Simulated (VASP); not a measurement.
# AlN: deformation potentials

AlN, F-43m (no. 216), 2 atoms in the cell. PBE, deformation potentials by finite strains; PAW potentials Al, N (PBE set).

Variation: hydrostatic, xx deformation; Step (strain; for the hydrostatic kind the relative change of volume): 0.01; Strains: hydrostatic, xx.

## Input

INCAR.step1:
```
SYSTEM = AlN
ALGO     = Normal         ! electronic algorithm
EDIFF    = 1E-8           ! SCF threshold, eV
EDIFFG   = -0.001         ! ionic threshold
EFERMI   = MIDGAP       
ENCUT    = 520            ! plane-wave cutoff, eV
GGA      = PE             ! functional
IBRION   = 2              ! ionic algorithm
ISIF     = 3              ! what is computed and relaxed
ISMEAR   = 0              ! smearing method
LASPH    = .TRUE.         ! aspherical terms in the spheres
LCHARG   = .FALSE.        ! write CHGCAR
LREAL    = .FALSE.        ! projectors in reciprocal space
LWAVE    = .FALSE.        ! write WAVECAR
NELM     = 100            ! most SCF steps
NSW      = 60             ! ionic steps
PREC     = Accurate       ! precision mode
SIGMA    = 0.01           ! smearing width, eV
```

INCAR.step2, as INCAR.step1 but for:
```
- EDIFFG = -0.001
- IBRION = 2
- ISIF = 3
- NSW = 60
+ ISYM = 0
+ NBANDS = 12
```

INCAR.step3, as INCAR.step2 but for:
```
- ISYM = 0
+ ICORELEVEL = 1
```

INCAR.step5, as INCAR.step3 but for:
```
- ICORELEVEL = 1
- NBANDS = 12
+ EDIFFG = -0.001
+ IBRION = 2
+ ISIF = 2
+ NSW = 40
```

KPOINTS.step1:
```
k-points
0
Gamma
  12 12 12
```

KPOINTS.step2:
```
k-points
0
Gamma
  14 14 14
```

KPOINTS.step3:
```
k-points
0
Gamma
  9 9 9
```

KPOINTS_OPT:
```
Gamma, valence top, conduction bottom
5
Reciprocal
 0.0000000000  0.0000000000  0.0000000000 1
 0.0000000000  0.0000000000  0.0000000000 1
 0.5000000000  0.5000000000  0.0000000000 1
 0.0000000000  0.5000000000  0.5000000000 1
 0.5000000000  0.0000000000  0.5000000000 1
```

POSCAR.step1:
```
AlN
1.0
    0.0000000000      2.1839935596      2.1839935596
    2.1839935596      0.0000000000      2.1839935596
    2.1839935596      2.1839935596      0.0000000000
Al N
1 1
Direct
    0.0000000000      0.0000000000      0.0000000000
    0.2500000000      0.2500000000      0.2500000000
```

POSCAR.step2:
```
Al N
 1.0000000000000000
     0.0000000000000000    2.2005476914977575    2.2005476914977575
     2.2005476914977575    0.0000000000000000    2.2005476914977575
     2.2005476914977575    2.2005476914977575   -0.0000000000000000
 Al  N
   1   1
Direct
  0.0000000000000000  0.0000000000000000 -0.0000000000000000
  0.2500000000000000  0.2500000000000000  0.2500000000000000
```

POSCAR.step3:
```
Al N
 1.0000000000000000
     0.0000000000000000    2.1932247442187354    2.1932247442187354
     2.1932247442187354    0.0000000000000000    2.1932247442187354
     2.1932247442187354    2.1932247442187354   -0.0000000000000000
 Al  N
   1   1
Direct
  0.0000000000000000  0.0000000000000000 -0.0000000000000000
  0.2500000000000000  0.2500000000000000  0.2500000000000000
```

POSCAR.step4:
```
Al N
 1.0000000000000000
     0.0000000000000000    2.2078950893293241    2.2078950893293241
     2.2078950893293241    0.0000000000000000    2.2078950893293241
     2.2078950893293241    2.2078950893293241   -0.0000000000000000
 Al  N
   1   1
Direct
  0.0000000000000000  0.0000000000000000 -0.0000000000000000
  0.2500000000000000  0.2500000000000000  0.2500000000000000
```

POSCAR.step5:
```
Al N
 1.0000000000000000
     0.0000000000000000    2.2005476914977575    2.2005476914977575
     2.1785422145827797    0.0000000000000000    2.2005476914977575
     2.1785422145827797    2.2005476914977575    0.0000000000000000
 Al  N
   1   1
Direct
  0.0000000000000000  0.0000000000000000  0.0000000000000000
  0.2500000000000000  0.2500000000000000  0.2500000000000000
```

POSCAR.step6:
```
Al N
   1.00000000000000
     0.0000000000000000    2.2005476914977575    2.2005476914977575
     2.1785422145827797    0.0000000000000000    2.2005476914977575
     2.1785422145827797    2.2005476914977575    0.0000000000000000
  Al              N
     1     1
Direct
     0.0000000000000000    0.0000000000000000    0.0000000000000000
     0.2500000000000000    0.2500000000000000    0.2500000000000000
```

POSCAR.step7:
```
Al N
 1.0000000000000000
     0.0000000000000000    2.2005476914977575    2.2005476914977575
     2.2225531684127353    0.0000000000000000    2.2005476914977575
     2.2225531684127353    2.2005476914977575    0.0000000000000000
 Al  N
   1   1
Direct
  0.0000000000000000  0.0000000000000000 -0.0000000000000000
  0.2500000000000000  0.2500000000000000  0.2500000000000000
```

POSCAR.step8:
```
Al N
   1.00000000000000
     0.0000000000000000    2.2005476914977575    2.2005476914977575
     2.2225531684127353    0.0000000000000000    2.2005476914977575
     2.2225531684127353    2.2005476914977575    0.0000000000000000
  Al              N
     1     1
Direct
     0.0000000000000000    0.0000000000000000    0.0000000000000000
     0.2500000000000000    0.2500000000000000    0.2500000000000000
```

Commands (each step's output is kept before the next begins):
```
cat potpaw_PBE.64/Al/POTCAR potpaw_PBE.64/N/POTCAR > POTCAR
cp INCAR.step1 INCAR
cp KPOINTS.step1 KPOINTS
cp POSCAR.step1 POSCAR
mpirun -np 2 vasp_std > vasp.out
cp CONTCAR POSCAR
cp INCAR.step2 INCAR
cp KPOINTS.step2 KPOINTS
cp POSCAR.step2 POSCAR
mpirun -np 2 vasp_std > vasp.out
cp INCAR.step3 INCAR
cp KPOINTS.step3 KPOINTS
cp POSCAR.step3 POSCAR
mpirun -np 2 vasp_std > vasp.out
cp POSCAR.step4 POSCAR
mpirun -np 2 vasp_std > vasp.out
cp INCAR.step5 INCAR
cp POSCAR.step5 POSCAR
mpirun -np 2 vasp_std > vasp.out
cp INCAR.step3 INCAR
cp POSCAR.step6 POSCAR
mpirun -np 2 vasp_std > vasp.out
cp INCAR.step5 INCAR
cp POSCAR.step7 POSCAR
mpirun -np 2 vasp_std > vasp.out
cp INCAR.step3 INCAR
cp POSCAR.step8 POSCAR
mpirun -np 2 vasp_std > vasp.out
```

## Result

- Gap deformation potential per relative change of volume (eV): -0.55
- The same for the direct gap at Gamma per relative change of volume (eV): -8.73
- Gap deformation potential per strain xx, mean over the states that are equal without strain (eV): -0.55

Shift of the valence top, mean over its states that are equal at rest, against the deepest core levels (eV):

| k point | per relative change of volume | per strain xx |
|---|---|---|
| 0.000 0.000 0.000 | 6.01 | 6.01 |

Shift of the conduction bottom, mean over its states that are equal at rest, against the deepest core levels (eV):

| k point | per relative change of volume | per strain xx |
|---|---|---|
| 0.500 0.500 0.000 | 5.46 | 3.98 |
| 0.000 0.500 0.500 | 5.46 | 8.44 |
| 0.500 0.000 0.500 | 5.46 | 3.98 |

Limits: Shifts of single edges take the deepest core levels as the reference, which a strain moves a little too.

VASP 6.6.1 took 194 s on 2 cores (Intel Xeon 6975P-C (Granite Rapids)), a shared host.
